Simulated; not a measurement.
Two states of MnNiO₃

```xyz
10
Lattice="2.5610 4.4358 0.0000 -2.5610 4.4358 0.0000 -2.5610 1.4786 4.4938" Properties=species:S:1:pos:R:3 pbc="T T T"
Mn   -2.5610    4.4358    3.7230
Mn    0.0000    5.9143    1.4761
Ni    0.0000    0.0000    0.0000
Ni    0.0000    2.9572    2.2469
O    -0.5698    1.5201    0.8547
O    -1.0316    7.6180    0.8547
O    -0.9596    4.1692    0.8547
O    -1.6014    2.6906    3.1016
O    -1.9912    8.9131    3.1016
O    -1.5294    6.1394    3.1016
```

The numbers come from plane-wave PAW DFT: PBEsol, with U_eff = 1.35 eV on Mn d, U_eff = 3.55 eV on Ni d, V = 1.22 eV between Mn d and O p within 2.504 Å (all-electron-ortho-atomic projectors), 420 eV, 5×5×5 Γ-centred k points, fermi-dirac occupations (width 0.1 eV). Nothing was relaxed.

State A: Mn1 up, Mn2 up, Ni3 down, Ni4 down (collinear spin). State B: Mn1 down, Mn2 down, Ni3 down, Ni4 down (collinear spin).

Q: Which state is lower, and how do they differ?

A: State B is lower by 8.4 meV an atom at zero smearing; in free energy at this smearing B lies -6.5 meV an atom from A. So small a gap isn't resolved on this mesh where a state is a metal.

```
state  free energy (meV/atom)  largest moment in a small sphere (μB)  net moment (μB/cell)           gap on mesh (eV)  pressure (GPa)  largest force (eV/Å)
    A                     6.5                                   3.19                  3.92                      metal           -13.0                  2.69
    B                     0.0                                   3.37                 10.00  0.03 (under the smearing)           -11.9                  2.55
```

Origin: a known structure type with other elements, at an estimated volume, so it need not be a known compound. Caveats: another magnetic order, which this cell may not hold, can open a gap; the k mesh is coarse if the cell is a metal; atoms or cell far from equilibrium.

Timing: two timed runs behind this (inputs of 10 atoms) took 2.6 min of wall time each, on 2 threads (processor not recorded). The program was a development build.
